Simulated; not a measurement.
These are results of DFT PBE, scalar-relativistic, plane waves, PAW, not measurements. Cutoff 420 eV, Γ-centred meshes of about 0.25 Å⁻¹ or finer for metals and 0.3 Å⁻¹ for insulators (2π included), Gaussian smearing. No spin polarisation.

Temperature and zero-point effects are left out.

Two forms of Ga2PdS2 were relaxed alike.

A.

```
Ga Pd S
1.0
     7.26328    0.00000    0.00000
     0.00000    7.26328    0.00000
     0.00000    0.00000    3.63834
Ga Pd S
4 2 4
Direct
  0.12002 0.62002 0.50000
  0.37998 0.12002 0.50000
  0.87998 0.37998 0.50000
  0.62002 0.87998 0.50000
  0.00000 0.00000 0.00000
  0.50000 0.50000 0.00000
  0.25875 0.75875 0.00000
  0.24125 0.25875 0.00000
  0.74125 0.24125 0.00000
  0.75875 0.74125 0.00000
```

B.

```
Ga Pd S
1.0
     4.77130    0.00000    0.00000
     0.00000    7.22288    0.00000
     0.00000    0.00000    6.24569
Ga Pd S
4 2 4
Direct
  0.00000 0.22979 0.89315
  0.00000 0.77021 0.89315
  0.50000 0.72979 0.10685
  0.50000 0.27021 0.10685
  0.00000 0.00000 0.22964
  0.50000 0.50000 0.77036
  0.00000 0.50000 0.68471
  0.50000 0.00000 0.31529
  0.00000 0.00000 0.63858
  0.50000 0.50000 0.36142
```

Question: Which form is favoured at zero pressure, and by what margin per atom?

Answer: B is lower, by 45 meV/atom. A has space group P4/mbm (No. 127), 19.2 Å³/atom and no gap on its mesh; B has space group Pmmn (No. 59), 21.5 Å³/atom and no gap. Counting S atoms around Ga and Pd (those within 1.25 times the shortest such distance or 1.15 times the sum of covalent radii, 1.27 where that leaves under three), A has Ga 2, Pd 4 and B has Ga 2, Pd 3. The lower one is the more open, so pressure narrows the difference. In A, Ga has 2 S at 2.31 Å and 1 Ga at 2.47 Å; around Pd lie 4 S at 2.57 Å; around S lie 2 Ga at 2.31 Å and 2 Pd at 2.57 Å. In B, Ga has 2 S at 2.30–2.35 Å, 1 Pd at 2.68 Å and 2 Ga at 2.75 Å; Pd is surrounded by 3 S at 2.44–2.55 Å and 2 Ga at 2.68 Å; S on its first site has 2 Ga at 2.35 Å and 2 Pd at 2.44 Å; 1 more site not described. Both come from trial cells of a structure search, whose lowest cell (P-1, 21.5 Å³/atom) lies 230 meV/atom below the lower of the two.

Trial moments fell under 0.15 μB along the way in P4/mbm; another start might hold them. Cells relaxed within their symmetry can be saddle points. Some candidate types were left out of the draw beforehand, so a known form may be missing.

Wall-clock times with 10 atoms in the input, where recorded: PBE single point (2 runs), 2.6 to 2.7 min each on one thread; PBE cell relaxation (3 runs), 4.5 to 11 min each on 1 to 4 threads. They ran on Arm Neoverse N1. Launch command of the longest: `dft run input.yaml --threads 1 --pin off --max-ram 2560MiB --backend cpu --events-out ev --progress --plain --runs-dir out`. This isn't a like-for-like benchmark. The hosts were shared with other jobs. The program was a development build.
